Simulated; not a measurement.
## 5 guesses for MgSi2N and where they end

These are results of an electronic-structure code, DFT PBE, scalar-relativistic, plane waves, PAW, not measurements. Settings: cutoff 420 eV, Γ-centred meshes spaced at most about 0.3 Å⁻¹, and about 0.25 Å⁻¹ or finer for metals (2π included), Gaussian smearing. No spin polarisation in the final relaxations.

Each guess was relaxed in cell and atoms at zero pressure, within the symmetry of its start. These are static total energies at zero pressure. Coordination counts Mg or Si atoms around N (for each partner element, those within 1.25 times its shortest distance or 1.15 times the sum of covalent radii, where it is the nearest in units of that sum or under 1.3; the shortest distance is added where it is long for a bond).

```csv
guess,made from,start group,V start (Å³/atom),end group,V end (Å³/atom),coordination at the end,gap on mesh (eV),E over the lowest end (meV/atom)
1,random cell,R-3m,15.3,R-3m,13.1,N 6,0,49
2,random cell,P6/mmm,15.3,P6/mmm,18.2,N 2,0,878
3,LiCuO2 type,C2/m,12.6,C2/m,16.7,N 4,0,0
4,Ti2FeCu type,P4/mmm,15.0,?,?,?,?,?
5,InCuPt2 type,P4/mmm,12.7,P4/mmm,14.1,N 4,0,292
```

Guess 4 as it starts:

```yaml
crystal:
  lattice:
    - [3.04713, 0.00000, 0.00000]
    - [0.00000, 3.04713, 0.00000]
    - [0.00000, 0.00000, 6.47243]
  atoms:
    - { symbol: Mg, position: [0.00000, 0.00000, 0.50000] }
    - { symbol: Si, position: [0.50000, 0.50000, 0.26371] }
    - { symbol: Si, position: [0.50000, 0.50000, 0.73629] }
    - { symbol: N, position: [0.00000, 0.00000, 0.00000] }
```

Question: Fill in the missing row: what does this guess relax into, and where does it rank?

Answer: It ends in space group P4/mmm (No. 123), with a = 2.881 Å, c = 6.348 Å, 13.2 Å³/atom and no gap. It lies 0.44 eV/atom over the lowest end, above guess 5 and below guess 2. Counting Mg or Si atoms around N, this end has N 8 from 2.4 Å and the lowest (guess 3) has N 4. This end holds Si–Si pairs (shortest 2.35 Å); in the lowest (guess 3) the shortest Si–Si distance is 2.67 Å, near bonding range too.

```cif
data_structure
_symmetry_space_group_name_H-M 'P 1'
_symmetry_Int_Tables_number 1
_cell_length_a 2.8807
_cell_length_b 2.8807
_cell_length_c 6.3480
_cell_angle_alpha 90.000
_cell_angle_beta 90.000
_cell_angle_gamma 90.000
_cell_volume 52.68
loop_
_atom_site_label
_atom_site_type_symbol
_atom_site_fract_x
_atom_site_fract_y
_atom_site_fract_z
_atom_site_occupancy
Mg1 Mg 0.00000 0.00000 0.50000 1
Si1 Si 0.50000 0.50000 0.18514 1
Si2 Si 0.50000 0.50000 0.81486 1
N1 N 0.00000 0.00000 0.00000 1
```

The zero of energy is the elements' standard structures at the same level (N₂ as a molecule); no fitted shifts are applied.

Question: Is the lowest end bound against the elements?

Answer: No: its formation energy is +0.29 eV/atom. It can't be a ground state, since the elements alone are lower.

In C2/m, R-3m, P4/mmm at 14.1 Å³/atom, P4/mmm at 13.2 Å³/atom, P6/mmm an odd number of electrons in the primitive cell allows no gap without spin; a larger cell or a magnetic state could open one. A magnetic state wasn't ruled out in cells without spin, among them P4/mmm at 13.2 Å³/atom, P6/mmm. Cells relaxed within their symmetry can be saddle points. A lower structure may well exist outside this small set. Some candidate types were left out of the draw beforehand, so a known form may be missing.

Time and hardware: 5 of the runs behind this (PBE cell relaxation; inputs of 4 atoms) took 60 s to 5.8 min of wall time each (median 2.9 min), on one thread of AMD EPYC (Zen 3). Launch command: `dft run input.yaml --threads 1 --pin off --max-ram 2560MiB --backend cpu --events-out ev --progress --plain --runs-dir out`. The hosts were shared with other jobs. The program was a development build.
